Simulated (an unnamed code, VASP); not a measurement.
One calculation of Si2HC2, two programs

```
CELL_PARAMETERS angstrom
6.16000 0.00000 0.00000
-3.08000 5.33472 0.00000
0.00000 0.00000 25.79000
ATOMIC_POSITIONS crystal
C 0.00000 0.00000 0.33346
C 0.16667 0.33333 0.43124
C 0.33333 0.16667 0.52975
C 0.16667 0.33333 0.62784
C 0.00000 0.50000 0.33346
C 0.16667 0.83333 0.43124
C 0.33333 0.66667 0.52975
C 0.16667 0.83333 0.62784
C 0.50000 0.00000 0.33346
C 0.66667 0.33333 0.43124
C 0.83333 0.16667 0.52975
C 0.66667 0.33333 0.62784
C 0.50000 0.50000 0.33346
C 0.66667 0.83333 0.43124
C 0.83333 0.66667 0.52975
C 0.66667 0.83333 0.62784
Si 0.16667 0.33333 0.35789
Si 0.33333 0.16667 0.45608
Si 0.16667 0.33333 0.55436
Si 0.00000 0.00000 0.65203
Si 0.16667 0.83333 0.35789
Si 0.33333 0.66667 0.45608
Si 0.16667 0.83333 0.55436
Si 0.00000 0.50000 0.65203
Si 0.66667 0.33333 0.35789
Si 0.83333 0.16667 0.45608
Si 0.66667 0.33333 0.55436
Si 0.50000 0.00000 0.65203
Si 0.66667 0.83333 0.35789
Si 0.83333 0.66667 0.45608
Si 0.66667 0.83333 0.55436
Si 0.50000 0.50000 0.65203
H 0.00000 0.00000 0.70245
H 0.00000 0.00000 0.29081
H 0.00000 0.50000 0.71021
H 0.00000 0.50000 0.29081
H 0.50000 0.00000 0.71021
H 0.50000 0.00000 0.29081
H 0.50000 0.50000 0.71021
H 0.50000 0.50000 0.29081
```

Alike in both runs: task single point; functional PBE; k mesh 4 × 4 × 1; occupations gaussian, width 0.02 eV; no spin polarisation.

|  | VASP | unnamed code |
| --- | --- | --- |
| version | VASP 6.6.1 | unnamed code |
| potentials or method | VASP PAW PBE potentials, release 64 (C, Si, H) | scalar-relativistic, plane waves, PAW |
| plane-wave cutoff (eV) | 520 | 420 |
| valence electrons in the cell | 136 | 136 |

|  | VASP | unnamed code | unnamed code less VASP |
| --- | --- | --- | --- |
| gap on the k mesh at the Fermi level (eV) | 2.46 | 2.46 | +0.001 |
| least direct gap on the mesh (eV) | 2.46 | 2.46 | +0.001 |
| rms of the force components (eV/Å) | 0.670 | 0.671 | +0.0012 |

With one functional, cell and mesh, what is left measures potentials, basis and numerics. The unnamed code warned: «structure_snapped_to_symmetry».

Run times:

- unnamed code: 17 s of wall time on 4 threads of an AMD EPYC 7R43 (Zen 3), started by `dft run input.yaml --threads 4 --pin off --max-ram 10240MiB --backend cpu --events-out ev --progress --plain --runs-dir out`.

Each run was timed once on a shared host, so it is rough. A time includes anything else that the run computed. The unnamed code was a development build.
